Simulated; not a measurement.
**LaN: a single-point run**

The task is a single-point run on LaN. The structure is shown as the input types it. The cell is built on a prototype (CsCl type) and needn't be the phase found in nature.

Program: an electronic-structure code. Level of theory: density functional or hybrid calculation with the settings of its input, plane waves (as first typed). These are calculated values, not measurements.

3 further runs of the same task are left out: 1 for a known fault of the program, 2 that didn't finish.

## 1. The system as given

The structure is cubic, space group Pm-3m (No. 221). Conventional cell: a = 3.166 Å, b = 3.166 Å, c = 3.166 Å, α = 90.00°, β = 90.00°, γ = 90.00°. La (site symmetry m-3m) has 8 N at 2.74 Å as nearest neighbours. N (site symmetry m-3m) has 8 La at 2.74 Å as nearest neighbours.

Coordinates:

```
CELL_PARAMETERS angstrom
3.16612 0.00000 0.00000
0.00000 3.16612 0.00000
0.00000 0.00000 3.16612
ATOMIC_POSITIONS crystal
La 0.00000 0.00000 0.00000
N 0.50000 0.50000 0.50000
```

## 2. Running it

The input, input.yaml:

```yaml
crystal:
  lattice:
    - [3.1661152769, 0.0, 0.0]
    - [0.0, 3.1661152769, 0.0]
    - [0.0, 0.0, 3.1661152769]
  atoms:
    - { symbol: La, position: [0.0, 0.0, 0.0] }
    - { symbol: "N", position: [0.5, 0.5, 0.5] }
kpoints:
  mp_grid: { grid: [6, 6, 6] }
hamiltonian:
  xc: pbesol
scf:
  occupations: { method: fermi_dirac, width: 0.02 }
  n_extra_bands: 4
  max_iter: 83
output:
  forces: true
  stress: true
  eigenvalues: true
basis:
  ecutwfc: 120
```

Started as:

```sh
> dft run input.yaml --threads 4 --pin off --max-ram 3686MiB --backend cpu --events-out ev --progress --plain --runs-dir out
```

What happens when this is run?

This run ends as converged, with warnings (cutoff below recommended). Its log warns: «basis.ecutwfc = 120 eV is below the records' recommended 420 eV ...»

The suspect setting: basis.ecutwfc is 120. The basis cutoff is far too low: the plane waves can't represent the orbitals near the cores. The potentials' recommended cutoff is 420 eV.

To check: delete basis.ecutwfc (the default then holds).

Of two timed runs behind this (inputs of 2 atoms), the shorter needed 0.88 s of wall time and the longer 1.2 s, on 4 threads (processor not recorded). For example: PBEsol single point, 1.2 s. The program was a development build.
